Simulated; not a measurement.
# CoCl2, rutile type: relaxing cell and atoms, part 2 of 2

Aim: in CoCl2, rutile type, a structure type of another compound, with these elements put in, relax cell and atoms, then read levels, charges and fields where it ends.

DFT, PBE, collinear spin, plane waves, PAW. Relaxing cell and atoms. Earlier steps stand in the parts before.

### Step 3. More of the same log

Output, continued:

```text
SCF iter   2: F=—  HF=-14573.503912 eV  |F-HF|=—  |Δ(HF+E_count)|=   9.14e-5  Δρ=3.30e-4 (↑3.15e-4 ↓3.30e-4)  dr2=2.10e-4  dr2_m=4.93e-5  M=0.000 μB ∫|m|=5.197 μB  β_m=0.36  ethr=1.88e-6  ⟨swp⟩=2.0  Hψ=2687  notcnv=0
SCF iter   3: F=—  HF=-14573.503927 eV  |F-HF|=—  |Δ(HF+E_count)|=   1.46e-5  Δρ=2.44e-4 (↑2.44e-4 ↓1.97e-4)  dr2=1.36e-4  dr2_m=1.88e-5  M=-0.002 μB ∫|m|=5.197 μB  β_m=0.48  ethr=3.39e-7  ⟨swp⟩=2.2  Hψ=3270  notcnv=0
SCF iter   4: F=—  HF=-14573.503963 eV  |F-HF|=—  |Δ(HF+E_count)|=   3.67e-5  Δρ=7.14e-4 (↑7.14e-4 ↓6.62e-4)  dr2=1.36e-3  dr2_m=2.04e-4  M=0.014 μB ∫|m|=5.195 μB  β_m=0.48  ethr=2.19e-7  ⟨swp⟩=2.0  Hψ=2923  notcnv=0
SCF iter   5: F=—  HF=-14573.503932 eV  |F-HF|=—  |Δ(HF+E_count)|=   3.14e-5  Δρ=1.96e-4 (↑5.84e-5 ↓1.96e-4)  dr2=4.52e-5  dr2_m=8.81e-6  M=-0.002 μB ∫|m|=5.194 μB  β_m=0.59  ethr=2.19e-7  ⟨swp⟩=2.2  Hψ=3033  notcnv=0
SCF iter   6: F=—  HF=-14573.503932 eV  |F-HF|=—  |Δ(HF+E_count)|=   3.78e-8  Δρ=3.06e-5 (↑3.06e-5 ↓1.93e-5)  dr2=1.99e-6  dr2_m=1.38e-7  M=-0.000 μB ∫|m|=5.195 μB  β_m=0.79  ethr=7.29e-8  ⟨swp⟩=2.1  Hψ=3023  notcnv=0
SCF iter   7: F=—  HF=-14573.503932 eV  |F-HF|=—  |Δ(HF+E_count)|=   1.97e-7  Δρ=8.34e-6 (↑8.34e-6 ↓5.21e-6)  dr2=2.20e-7  dr2_m=1.46e-8  M=-0.000 μB ∫|m|=5.195 μB  β_m=0.90  ethr=3.21e-9  ⟨swp⟩=2.1  Hψ=3291  notcnv=0
SCF iter   8: F=—  HF=-14573.503932 eV  |F-HF|=—  |Δ(HF+E_count)|=   8.78e-8  Δρ=1.07e-5 (↑1.07e-5 ↓1.04e-5)  dr2=3.39e-7  dr2_m=4.55e-8  M=0.000 μB ∫|m|=5.195 μB  β_m=0.95  ethr=2.38e-10  ⟨swp⟩=7.6  Hψ=13322  notcnv=0
SCF iter   9: F=-14573.503932 eV  HF=-14573.503932 eV  |F-HF|=1.16e-7  |Δ(HF+E_count)|=   8.12e-9  Δρ=8.61e-6 (↑8.61e-6 ↓4.32e-6)  dr2=1.37e-7  dr2_m=1.83e-8  M=0.000 μB ∫|m|=5.195 μB  ethr=2.38e-10  ⟨swp⟩=6.0  Hψ=12709  notcnv=0
SCF 4 converged in 9 iterations: F = -14573.503932 eV  dr2 = 1.37e-7
relax step   4: F+E_penalty+E_count = -14573.50393213 eV  Δ(F+E_penalty+E_count) = -1.206e-3 eV  max|allowed force component| = 5.704e-3 eV/Å  Δτ_max = 0.0064 Å  P = +0.064 GPa  Ω = 118.717 Å³  energy of the carried Pulay correction = +6.133e-4 eV  (9 SCF iters, dr2 threshold 1.48e-7 eV, accepted)
Crystal: 6 atoms, lattice volume = 118.964 Å³
iter 1 solved again at ethr=5.62e-7 eV; its pass at ethr=3.10e-3 eV (dr2=3.48e-4 eV) is discarded
SCF iter   1: F=—  HF=-14573.504053 eV  |F-HF|=—  |Δ(HF+E_count)|=         —  Δρ=3.54e-4 (↑3.40e-4 ↓3.54e-4)  dr2=3.30e-4  dr2_m=5.69e-5  M=0.000 μB ∫|m|=5.203 μB  β_m=0.30  ethr=5.62e-7  ⟨swp⟩=2.0  Hψ=9837  notcnv=0
preconditioner: auto → Kerker (q_TF=auto, 2.447 Å⁻¹)  [metal: Δε(μ)=0.037 eV  Ē_g=10.445 eV  σ=0.100 eV  W_gap=0.09  n_scr=30 (ndim 8)  ℏωp=23.1 eV  f_vac=0.066  D(μ)=4.08/eV (n_scr^D=38)]
spin=Collinear: Kerker preconditioning applied to the charge; magnetization (m = ρ↑ − ρ↓) channel mixes plain (no charge-response kernel on spin).
SCF iter   2: F=—  HF=-14573.504032 eV  |F-HF|=—  |Δ(HF+E_count)|=   2.10e-5  Δρ=1.61e-4 (↑1.61e-4 ↓1.44e-4)  dr2=5.03e-5  dr2_m=1.25e-5  M=-0.000 μB ∫|m|=5.200 μB  β_m=0.35  ethr=5.32e-7  ⟨swp⟩=2.0  Hψ=2706  notcnv=0
SCF iter   3: F=—  HF=-14573.504031 eV  |F-HF|=—  |Δ(HF+E_count)|=   6.33e-7  Δρ=1.51e-4 (↑1.06e-4 ↓1.51e-4)  dr2=5.08e-5  dr2_m=7.16e-6  M=0.002 μB ∫|m|=5.200 μB  β_m=0.42  ethr=8.12e-8  ⟨swp⟩=2.3  Hψ=3392  notcnv=0
SCF iter   4: F=—  HF=-14573.504027 eV  |F-HF|=—  |Δ(HF+E_count)|=   4.13e-6  Δρ=3.61e-4 (↑3.61e-4 ↓3.59e-4)  dr2=3.75e-4  dr2_m=5.57e-5  M=-0.007 μB ∫|m|=5.200 μB  β_m=0.28  ethr=8.12e-8  ⟨swp⟩=2.0  Hψ=2786  notcnv=0  recentre
SCF iter   5: F=—  HF=-14573.504029 eV  |F-HF|=—  |Δ(HF+E_count)|=   1.75e-6  Δρ=8.33e-5 (↑8.33e-5 ↓6.16e-5)  dr2=1.49e-5  dr2_m=1.83e-6  M=0.001 μB ∫|m|=5.199 μB  β_m=0.46  ethr=8.12e-8  ⟨swp⟩=2.1  Hψ=2701  notcnv=0
SCF iter   6: F=—  HF=-14573.504018 eV  |F-HF|=—  |Δ(HF+E_count)|=   1.10e-5  Δρ=1.60e-5 (↑1.14e-5 ↓1.60e-5)  dr2=9.77e-7  dr2_m=4.51e-8  M=0.000 μB ∫|m|=5.199 μB  β_m=0.61  ethr=2.41e-8  ⟨swp⟩=2.4  Hψ=3507  notcnv=0
SCF iter   7: F=—  HF=-14573.504018 eV  |F-HF|=—  |Δ(HF+E_count)|=   1.20e-7  Δρ=1.97e-5 (↑1.25e-5 ↓1.97e-5)  dr2=8.79e-7  dr2_m=1.06e-7  M=0.000 μB ∫|m|=5.199 μB  β_m=0.81  ethr=1.58e-9  ⟨swp⟩=1.7  Hψ=3253  notcnv=0
SCF iter   8: F=—  HF=-14573.504018 eV  |F-HF|=—  |Δ(HF+E_count)|=   4.79e-8  Δρ=1.17e-5 (↑1.17e-5 ↓9.86e-6)  dr2=3.46e-7  dr2_m=5.22e-8  M=-0.000 μB ∫|m|=5.199 μB  β_m=0.90  ethr=1.42e-9  ⟨swp⟩=1.0  Hψ=2296  notcnv=0
SCF iter   9: F=—  HF=-14573.504018 eV  |F-HF|=—  |Δ(HF+E_count)|=   7.99e-9  Δρ=1.00e-5 (↑8.47e-6 ↓1.00e-5)  dr2=2.59e-7  dr2_m=3.52e-8  M=-0.000 μB ∫|m|=5.199 μB  β_m=0.88  ethr=5.57e-10  ⟨swp⟩=1.0  Hψ=2296  notcnv=0
SCF iter  10: F=-14573.504018 eV  HF=-14573.504018 eV  |F-HF|=5.09e-9  |Δ(HF+E_count)|=   5.32e-9  Δρ=1.74e-6 (↑1.74e-6 ↓1.17e-6)  dr2=6.38e-9  dr2_m=9.81e-10  M=0.000 μB ∫|m|=5.199 μB  ethr=3.49e-11  ⟨swp⟩=6.0  Hψ=12672  notcnv=0
SCF 5 converged in 10 iterations: F = -14573.504018 eV  dr2 = 6.38e-9
relax step   5: F+E_penalty+E_count = -14573.50401794 eV  Δ(F+E_penalty+E_count) = -8.582e-5 eV  max|allowed force component| = 2.614e-4 eV/Å  Δτ_max = 0.0025 Å  P = +0.001 GPa  Ω = 118.964 Å³  energy of the carried Pulay correction = +5.456e-4 eV  (10 SCF iters, dr2 threshold 2.16e-8 eV, accepted)
Initial wavefunctions: pseudopotential atomic-orbital guess (no wavefunctions were taken with the density)
iter 1 solved again at ethr=2.18e-7 eV; its pass at ethr=3.10e-3 eV (dr2=1.35e-4 eV) is discarded
SCF iter   1: F=—  HF=-14573.503056 eV  |F-HF|=—  |Δ(HF+E_count)|=         —  Δρ=6.31e-5 (↑6.31e-5 ↓6.27e-5)  dr2=7.08e-7  dr2_m=1.09e-6  M=0.000 μB ∫|m|=5.199 μB  β_m=0.30  ethr=2.18e-7  ⟨swp⟩=3.1  Hψ=15473  notcnv=0  defer=1
preconditioner: auto → Kerker (q_TF=auto, 2.447 Å⁻¹)  [metal: Δε(μ)=0.036 eV  Ē_g=10.444 eV  σ=0.100 eV  W_gap=0.09  n_scr=30 (ndim 8)  ℏωp=23.1 eV  f_vac=0.067  D(μ)=4.09/eV (n_scr^D=38)]
spin=Collinear: Kerker preconditioning applied to the charge; magnetization (m = ρ↑ − ρ↓) channel mixes plain (no charge-response kernel on spin).
SCF iter   2: F=—  HF=-14573.503248 eV  |F-HF|=—  |Δ(HF+E_count)|=   1.93e-4  Δρ=4.38e-5 (↑4.34e-5 ↓4.38e-5)  dr2=3.56e-7  dr2_m=5.44e-7  M=-0.000 μB ∫|m|=5.199 μB  β_m=0.61  ethr=1.14e-9  ⟨swp⟩=2.1  Hψ=3596  notcnv=0  defer=1
SCF iter   3: F=—  HF=-14573.503438 eV  |F-HF|=—  |Δ(HF+E_count)|=   1.90e-4  Δρ=7.64e-5 (↑7.64e-5 ↓5.44e-5)  dr2=1.24e-5  dr2_m=1.86e-6  M=0.001 μB ∫|m|=5.199 μB  β_m=0.39  ethr=5.74e-10  ⟨swp⟩=2.0  Hψ=3838  notcnv=0  defer=1  recentre
SCF iter   4: F=—  HF=-14573.503441 eV  |F-HF|=—  |Δ(HF+E_count)|=   3.37e-6  Δρ=2.01e-5 (↑1.08e-5 ↓2.01e-5)  dr2=6.89e-7  dr2_m=1.14e-7  M=-0.000 μB ∫|m|=5.199 μB  β_m=0.30  ethr=5.74e-10  ⟨swp⟩=2.0  Hψ=4042  notcnv=0  defer=1
SCF iter   5: F=—  HF=-14573.503442 eV  |F-HF|=—  |Δ(HF+E_count)|=   4.82e-7  Δρ=2.71e-6 (↑2.71e-6 ↓2.58e-6)  dr2=3.36e-9  dr2_m=6.39e-9  M=0.000 μB ∫|m|=5.199 μB  β_m=0.65  ethr=5.74e-10  ⟨swp⟩=1.0  Hψ=2295  notcnv=0  defer=1
SCF iter   6: F=—  HF=-14573.503442 eV  |F-HF|=—  |Δ(HF+E_count)|=   1.33e-8  Δρ=1.41e-6 (↑5.04e-7 ↓1.41e-6)  dr2=2.60e-9  dr2_m=5.80e-10  M=-0.000 μB ∫|m|=5.199 μB  β_m=0.76  ethr=5.42e-12  ⟨swp⟩=2.0  Hψ=4039  notcnv=0  defer=1
SCF iter   7: F=—  HF=-14573.503491 eV  |F-HF|=—  |Δ(HF+E_count)|=   4.93e-5  Δρ=1.07e-6 (↑6.68e-7 ↓1.07e-6)  dr2=2.12e-9  dr2_m=3.47e-10  M=0.000 μB ∫|m|=5.199 μB  β_m=0.88  ethr=4.19e-12  ⟨swp⟩=2.8  Hψ=3792  notcnv=0  defer=1
SCF iter   8: F=—  HF=-14573.503491 eV  |F-HF|=—  |Δ(HF+E_count)|=   1.51e-9  Δρ=2.50e-7 (↑2.50e-7 ↓2.27e-7)  dr2=1.02e-10  dr2_m=2.03e-11  M=0.000 μB ∫|m|=5.199 μB  β_m=0.93  ethr=3.41e-12  ⟨swp⟩=2.0  Hψ=3329  notcnv=0  defer=1
SCF iter   9: F=—  HF=-14573.503491 eV  |F-HF|=—  |Δ(HF+E_count)|=  2.56e-10  Δρ=3.54e-7 (↑2.65e-7 ↓3.54e-7)  dr2=2.65e-10  dr2_m=4.24e-11  M=0.000 μB ∫|m|=5.199 μB  β_m=0.93  ethr=1.00e-12  ⟨swp⟩=5.4  Hψ=9251  notcnv=0
SCF iter  10: F=-14573.503491 eV  HF=-14573.503491 eV  |F-HF|=7.28e-11  |Δ(HF+E_count)|=  5.46e-12  Δρ=1.32e-7 (↑8.35e-8 ↓1.32e-7)  dr2=1.46e-11  dr2_m=7.32e-12  M=0.000 μB ∫|m|=5.199 μB  ethr=1.00e-12  ⟨swp⟩=4.0  Hψ=9414  notcnv=0
SCF 6 converged in 10 iterations: F = -14573.503491 eV  dr2 = 1.46e-11
relax step   6: F+E_penalty+E_count = -14573.50349104 eV  Δ(F+E_penalty+E_count) = +5.269e-4 eV  max|allowed force component| = 2.568e-4 eV/Å  Δτ_max = 0.0000 Å  P = +0.001 GPa  Ω = 118.964 Å³  stress off target by 9.00e-3 GPa  SCF on the basis re-selected at this cell (its energy is not comparable with the rows above)  (10 SCF iters)
basis re-selected at this cell: Δ(F+E_penalty+E_count) = +5.269e-4 eV, ΔP = -0.000 GPa vs the last step (what re-selecting the basis moved, of the pressure what is left beyond the Pulay correction that the steps carried, after the strain that the cell walked since its last selection, with what the two solves' SCF thresholds leave and, on support functions, any second-order correction that the steps lacked; it is no measure of the basis error at this ecutwfc). This SCF's stress stands 9.00e-3 GPa from its target on what of the cell is left free (relax.cell.stress_tol is 5.00e-2 GPa) and its largest allowed force component is 2.57e-4 eV/Å (relax.f_tol is 1.00e-2 eV/Å): within both
SCF converged after 10 iterations
Magnetization: 0.0000 μB (31.0000 up, 31.0000 down)
Absolute magnetization: 5.2025 μB (∫|ρ↑−ρ↓|, with the PAW one-centre terms)
Spin contamination: 2.5442 ħ² per cell (⟨S²⟩ above its minimum at these occupations)
Per-site moments (μB) at R_I (Å): [(2.357992161322201, 0.9939790515280377), (-2.3579905058988437, 0.9939790787063265), (-0.036975680031352244, 0.9939790787063268), (-0.03697568003135216, 0.9939790787063265), (0.0369789012329559, 0.9939790515280377), (0.03697890123295593, 0.9939790515280377)]
Free energy (F): -14573.503491 eV
Harris-Foulkes:  -14573.503491 eV  (|F-HF|=7.28e-11)
Internal energy: -14573.358149 eV  (E = F + TS)
E sigma→0 (E₀):  -14573.430820 eV
Entropy (-TS):   -0.145342 eV (-24.224 meV/atom)
Fermi energy:    6.156666 eV
--- Per-component energies (eV) ---
  E_band       = -933.473413
  E_kinetic    = 1530.544254
  E_local      = -9740.053140  (includes V_loc(G=0)·N_el)
  E_nonlocal   = 1044.200789
  E_hartree    = 4046.439229
  E_xc         = -737.481800
  E_vxc        = -886.418899  (∫ρ·V_xc dr)
  E_paw        = -5675.272427  (= ΣΔE_a)
  E_vpaw       = -974.625209  (= ΣTr[D̂ρ^β])
  E_aug_tail   = 0.000541  (compensation charges beyond the density's cutoff)
  E_ewald      = -5041.735595
  E_smearing   = -0.145342  (= −TS)
  E_closure    = -0.000000  (closes the sum)
  Σ components = -14573.503491   (vs F -14573.503491, Δ=0.00e0)
--- Forces (eV/Å), atoms counted from 1 ---
  atom   1  Co     0.00000000     0.00000000     0.00000000
  atom   2  Co     0.00000000     0.00000000     0.00000000
  atom   3  Cl     0.00025679     0.00025679     0.00000000
  atom   4  Cl    -0.00025679    -0.00025679     0.00000000
  atom   5  Cl     0.00019304    -0.00019304     0.00000000
  atom   6  Cl    -0.00019304     0.00019304     0.00000000
  max |Σ_I F_I| component: 0.00e0 eV/Å
--- Stress (GPa, compression-positive) ---
        0.005698       0.000165       0.000000
        0.000165       0.005698       0.000000
        0.000000       0.000000      -0.009000
  P = ⅓ Tr σ = 0.0008 GPa (0.008 kbar)
--- Band table (eV; the first three rows and the last of 56) ---
  k-point 0 ↑: bands = ["-90.3697", "-87.5213", "-53.9806", "-53.7498", "-53.2083", "-50.9890", "-50.8900", "-50.7042", "-9.9115", "-8.8587", "-8.8057", "-8.7462", "-0.4858", "1.1791", "1.3825", "1.5954", "2.0312", "2.0412", "2.5144", "2.5916", "3.5121", "3.9393", "3.9456", "4.1749", "4.4224", "4.4390", "4.4511", "4.7953", "5.0823", "5.4008", "6.1433", "6.4747", "7.5915", "7.9029", "9.7314", "11.9362", "12.0335", "12.0922", "13.0797", "13.5796", "15.8555"]
  k-point 1 ↑: bands = ["-90.3697", "-87.5212", "-53.9806", "-53.7497", "-53.2087", "-50.9890", "-50.8899", "-50.7047", "-9.7820", "-8.8286", "-8.7722", "-8.7489", "-0.3139", "1.2136", "1.4286", "1.5657", "1.9552", "1.9576", "2.3511", "2.5969", "3.0113", "3.5245", "3.7710", "3.8752", "4.2853", "4.3848", "4.6001", "4.6827", "5.2758", "5.6139", "5.9406", "6.4166", "7.3964", "7.6780", "10.4447", "12.6144", "12.6682", "12.9248", "13.0984", "14.4172", "15.7650"]
  k-point 2 ↑: bands = ["-90.3697", "-87.5213", "-53.9805", "-53.7496", "-53.2095", "-50.9890", "-50.8898", "-50.7057", "-9.4493", "-8.8220", "-8.7670", "-8.7037", "0.1190", "1.0990", "1.3881", "1.4250", "1.7617", "1.8241", "2.0701", "2.4691", "2.5748", "3.2151", "3.2669", "3.4713", "4.1241", "4.1945", "4.5460", "4.8632", "5.1490", "5.7937", "5.9815", "6.3239", "7.0197", "7.5669", "11.1193", "12.7994", "13.4445", "14.6706", "14.6719", "15.1798", "15.3188"]
  k-point 27 ↓: bands = ["-90.3697", "-87.5212", "-53.9805", "-53.7496", "-53.2100", "-50.9889", "-50.8897", "-50.7063", "-9.0268", "-8.9865", "-8.7857", "-8.7194", "-0.0255", "0.0929", "1.0625", "1.0647", "1.5433", "1.9073", "2.2836", "2.5879", "2.8463", "3.7012", "3.8060", "3.9201", "4.1719", "4.1937", "4.7285", "5.0395", "5.0626", "5.8167", "5.8252", "6.1791", "7.1355", "7.6032", "10.5212", "10.9046", "12.9741", "13.0266", "14.2626", "14.3146", "15.3098"]
--- Relaxed structure (5 steps of the walk, 5 accepted, 1 SCFs on fresh bases) ---
  F+E_penalty+E_count = -14573.50349104 eV   max|allowed force component| = 2.568e-4 eV/Å   (the final SCF, on the basis selected at the relaxed cell)
  cell:  # Å, volume = 118.9641 Å³
    - [5.718776031653288, -1.6282039509726736e-5, 0.0]
    - [-1.6282039509726736e-5, 5.718776031653288, 0.0]
    - [0.0, 0.0, 3.6375577675616277]
  atoms:
    - { symbol: Co, position: [1.3543538519058124e-34, -5.0828884828169387e-20, 0.0] }
    - { symbol: Co, position: [0.5, 0.5, 0.5] }
    - { symbol: Cl, position: [0.3045581900243269, 0.3045581900243269, 0.0] }
    - { symbol: Cl, position: [0.695441809975673, 0.695441809975673, 0.0] }
    - { symbol: Cl, position: [0.8045593153329064, 0.1954406846670938, 0.5] }
    - { symbol: Cl, position: [0.1954406846670938, 0.8045593153329064, 0.5] }
--- Löwdin populations: 6 sites ---
  site symbol       q [e]    m [muB]
     0     Co     16.0235     2.3738
     1     Co     16.0235    -2.3738
     2     Cl      7.4091    -0.0601
     3     Cl      7.4091    -0.0601
     4     Cl      7.4091     0.0601
     5     Cl      7.4091     0.0601
  spilling = 0.005103 (of n_electrons = 62.000000)
--- Bader charges: 6 sites ---
  site symbol  charge [e]  shift [e]    m [muB]
     0     Co      1.0882     0.0059     2.3934
     1     Co      1.0881     0.0059    -2.3934
     2     Cl     -0.5441     0.0030    -0.0461
     3     Cl     -0.5441     0.0030    -0.0461
     4     Cl     -0.5441     0.0030     0.0462
     5     Cl     -0.5441     0.0030     0.0462
  estimated error of the sums over rays = 4.7e-4 e
```

Wall time 89 s (2 threads of Arm Neoverse V1, shared host); peak memory 0.53 GiB.

The steps of the relaxation:

```
step  energy from step 1 (eV/cell)  largest force component (eV/Å)  pressure (GPa)  volume (Å³)
   1                        0.0000                          0.0143           -1.08       120.98
   2                       -0.0136                          0.0626           -0.55       119.67
   3                       -0.0192                          0.0227            0.15       118.29
   4                       -0.0204                          0.0057            0.06       118.72
   5                       -0.0205                          0.0003            0.00       118.96
   6                       -0.0199                          0.0003            0.00       118.96
```

Step 1 is the start. Step 6 repeats the geometry before on a plane-wave basis chosen anew for that cell, so the energy can jump there without any move; the table keeps such jumps.

| input's cell | before | after | change |
| --- | --- | --- | --- |
| a (Å) | 5.688 | 5.719 | +0.5 % |
| b (Å) | 5.688 | 5.719 | +0.5 % |
| c (Å) | 3.739 | 3.638 | -2.7 % |
| volume (Å³/atom) | 20.16 | 19.83 | -1.7 % |

### Step 4. Density of states

Counts of states in windows (eV from the Fermi level; tetrahedra), total and projected:

```
from    to  total    up  down  Cl p  Co d
-7.0  -6.0   0.42  0.21  0.21  0.32  0.02
-6.0  -5.0   3.97  1.99  1.99  3.06  0.44
-5.0  -4.0   7.10  3.55  3.55  5.03  1.89
-4.0  -3.0   6.54  3.27  3.27  4.76  1.63
-3.0  -2.0   6.84  3.42  3.42  4.60  2.14
-2.0  -1.0   7.91  3.95  3.95  3.06  4.69
-1.0   0.0   5.21  2.61  2.61  1.07  4.06
 0.0   1.0   2.18  1.09  1.09  0.21  1.94
 1.0   2.0   3.82  1.91  1.91  0.79  2.89
 2.0   3.0   0.00  0.00  0.00  0.00  0.00
 3.0   4.0   0.01  0.00  0.00  0.00  0.00
 4.0   5.0   0.53  0.26  0.26  0.07  0.01
```

### Step 5. Who holds the electrons, and the spin

By element, from the tables in the log (a charge is positive for electrons lost): Löwdin charges also hold the electrons that the projection spills.

```
element  atoms  Bader charge (e)  Bader volume (Å³)  Löwdin charge (e)  Bader moment, size (μB)
     Co      2             +1.09               11.0              +0.98                     2.39
     Cl      4             -0.54               24.2              -0.41                     0.05
```

Löwdin charges rest on a small set of atomic orbitals that misses 0.5 % of the electrons, so they need not add up to the cell's charge and can differ from Bader's even in sign.

The main site moments: Co1 up, Co2 down.

### Step 6. Fields in real space

Maps in the plane spanned by a and b at height 0.000 along c (axes of the input's cell), one cell: a runs left to right (17 points from zero), b bottom to top (17 points), 90° apart. These are the smooth PAW fields, not the true ones near the nuclei.

Valence density. Ten steps from '0' (0.00 e/Å³) to '9' (57.30 e/Å³), finer at the low end (step k begins (100^(k/10) - 1)/99 of the way up):
```
76200000000000025
32100000000111012
00000000001222100
00000000012323210
00000000012202210
00000000012223210
00000000001222100
00000000000111000
00001110000000000
00012221000000000
00123222100000000
00122022100000000
00123232100000000
00012221000000000
32101110000000012
75200000000000026
97300000000000037
```

ELF. Ten even steps from '0' (0.01) to '9' (0.99):
```
97310000013431016
23210000157886201
01110000378988720
00000000589878861
00000000588527883
00000000378658984
00000000157889873
00135531015788751
01578875101355310
03789887510000000
04898568730000000
03887258850000000
01688789850000000
00278898730000111
21026887510000123
96101343100000137
99200000000000029
```

Atoms within 0.2 Å of the plane, in fractions of a and b: Co at (0.00, 1.00), Cl at (0.30, 0.30), Cl at (0.70, 0.70).

### Step 7. Summary of results

This closing draws on all 2 parts.

| quantity | value |
| --- | --- |
| moves | 4 |
| energy gained | 3.4 meV/atom |
| largest move | 0.00 Å |
| space group (0.01 Å), before / after | P4_2/mnm / P4_2/mnm |
| cell | a = 5.719 Å, b = 5.719 Å, c = 3.638 Å, α = 90.00°, β = 90.00°, γ = 90.00° |
| volume | 19.83 Å³/atom (-1.7 %) |
| pressure at the end | 0.00 GPa |
| formation energy (elements from separate runs) | -0.56 eV/atom |
| character | not settled: levels touch at the Fermi level |
| Bader charges | Co +1.09, Cl -0.54 e |
| net moment | 0.00 μB per cell |
| largest moment | 2.39 μB on Co (Bader basin) |

What this shows: The volume shrank by 1.7 %, and the atoms end where they began within the cell; the energy fell by 3.4 meV per atom. With 8 symmetry operations imposed, the end may be a saddle point towards distortions that break them. Counted by bands, filled and empty levels lie 0.04 eV apart on this mesh, so the states at the Fermi level come from bands that touch or from narrow, localised levels; whether the cell conducts is not settled here. Co loses most charge (+1.09 e on average) and Cl gains most (-0.54 e). The moments, up to 2.39 μB on Co, are compensated: the net moment is 0.00 μB per cell against 5.20 μB of absolute spin density.

Caveats: a 3d oxide or halide that comes out metallic without a U or exact exchange, which may be an insulator in nature; one start, so the state may not be the lowest.
